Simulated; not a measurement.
Level of theory: DFT PBE, scalar-relativistic, plane waves, PAW. All cells share a 420 eV cutoff and Γ-centred k meshes spaced about 0.3 Å⁻¹ or finer (0.25 for metals, 2π included). No spin polarisation in the final relaxations.

Temperature and zero-point effects are left out. All come from trial cells, and lower structures may exist.

Question: These unrelaxed guesses for TaH are each relaxed within their symmetry. Order them by the energy at which they end, lowest first.
1.

```
Ta H
1.0
     3.08000    0.00000    0.00000
    -1.54000    2.66736    0.00000
     0.00000    0.00000    5.20000
Ta H
2 2
Direct
  0.33333 0.66667 0.25000
  0.66667 0.33333 0.75000
  0.00000 0.00000 0.50000
  0.00000 0.00000 0.00000
```

2.

```
Ta H
1.0
     1.74000   -2.45000    0.00000
     1.74000    2.45000    0.00000
     0.00000    0.00000    4.95000
Ta H
2 2
Cartesian
  0.8700 1.2250 0.0000
  0.8700 -1.2250 2.4750
  0.0000 0.0000 1.2375
  0.0000 0.0000 3.7125
```

3.

```
Ta H
1.0
     0.00000    2.32684    2.32684
     2.32684    0.00000    2.32684
     2.32684    2.32684    0.00000
Ta H
1 1
Direct
  0.00000 0.00000 0.00000
  0.50000 0.50000 0.50000
```

4.

```
Ta H
1.0
     6.23180    0.00000    0.00000
     0.00000    3.66981    0.00000
     0.00000    0.00000    4.76461
Ta H
4 4
Direct
  0.68060 0.25000 0.36716
  0.31940 0.75000 0.63284
  0.81940 0.75000 0.86716
  0.18060 0.25000 0.13284
  0.53559 0.25000 0.87653
  0.46441 0.75000 0.12347
  0.96441 0.75000 0.37653
  0.03559 0.25000 0.62347
```

Answer: 2 (ends in Cccm, 0 meV/atom), 4 (ends in Pnma, 28 meV/atom), 1 (ends in P6_3/mmc, anti-nickel arsenide type, 100 meV/atom), 3 (ends in Fm-3m, rock salt type, 118 meV/atom).

Spin–orbit coupling, which can matter for Ta, is left out. With hydrogen, zero-point motion can shift such differences by 10 meV/atom or more. With atoms moved at random, Cccm and Pnma came back. Without a clear test, and held by symmetry: P6_3/mmc and Fm-3m. Some structure types and database cells were kept out of the candidates from the start, so a known form may be missing.

Cost: 8 of the runs behind this (PBE cell relaxation; inputs of 2 to 8 atoms) took 3.5 to 78 s of wall time each (median 13 s), on one thread of AMD EPYC 7R43 (Zen 3). Launch command: `dft run input.yaml --threads 1 --pin off --max-ram 2560MiB --backend cpu --events-out ev --progress --plain --runs-dir out`. The hosts were shared, so the times are rough. The program was a development build.
